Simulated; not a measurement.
Method: DFT PBE, scalar-relativistic, plane waves, PAW. Settings: cutoff 420 eV, Γ-centred meshes spaced at most about 0.3 Å⁻¹, and about 0.25 Å⁻¹ or finer for metals (2π included), Gaussian smearing. No spin polarisation.

These are static total energies at zero pressure.

Question: Which of these relaxed structures of Mg₃Co₂C is the lowest in energy?
1.

```cif
data_structure
_symmetry_space_group_name_H-M 'Pmma'
_symmetry_Int_Tables_number 51
_cell_length_a 7.4867
_cell_length_b 3.6229
_cell_length_c 6.6397
_cell_angle_alpha 90.000
_cell_angle_beta 90.000
_cell_angle_gamma 90.000
_cell_volume 180.10
loop_
_atom_site_label
_atom_site_type_symbol
_atom_site_symmetry_multiplicity
_atom_site_Wyckoff_symbol
_atom_site_fract_x
_atom_site_fract_y
_atom_site_fract_z
_atom_site_occupancy
Mg1 Mg 4 j 0.94461 0.50000 0.22069 1
Mg2 Mg 2 e 0.25000 0.00000 0.14064 1
Co1 Co 2 f 0.25000 0.50000 0.46101 1
Co2 Co 2 c 0.50000 0.00000 0.50000 1
C1 C 2 e 0.25000 0.00000 0.50697 1
```

2.

```cif
data_structure
_symmetry_space_group_name_H-M 'P4/mmm'
_symmetry_Int_Tables_number 123
_cell_length_a 3.6015
_cell_length_b 3.6015
_cell_length_c 9.8492
_cell_angle_alpha 90.000
_cell_angle_beta 90.000
_cell_angle_gamma 90.000
_cell_volume 127.75
loop_
_atom_site_label
_atom_site_type_symbol
_atom_site_symmetry_multiplicity
_atom_site_Wyckoff_symbol
_atom_site_fract_x
_atom_site_fract_y
_atom_site_fract_z
_atom_site_occupancy
Mg1 Mg 2 h 0.50000 0.50000 0.80636 1
Mg2 Mg 1 d 0.50000 0.50000 0.50000 1
Co1 Co 2 f 0.00000 0.50000 0.00000 1
C1 C 1 a 0.00000 0.00000 0.00000 1
```

Answer: 1. The other, cell 2, lies 224 meV/atom higher. Forms: cell 1 Pmma; cell 2 P4/mmm. Counting Co or Mg atoms around C (for each partner element, those within 1.25 times its shortest distance or 1.15 times the sum of covalent radii, where it is the nearest in units of that sum or under 1.3; a plus sign parts groups by distance over the sum of covalent radii): cell 1 has C 4+1+4; cell 2 has C 4. Origin: cell 1, invented, then shaken at random and relaxed again; cell 2, invented. Even the lowest of the cells shown lies +0.03 eV/atom against the elements.

A magnetic state wasn't ruled out in cells without spin, among them Pmma, P4/mmm. Cells relaxed within their symmetry can be saddle points. Some candidate types were left out of the draw beforehand, so a known form may be missing.
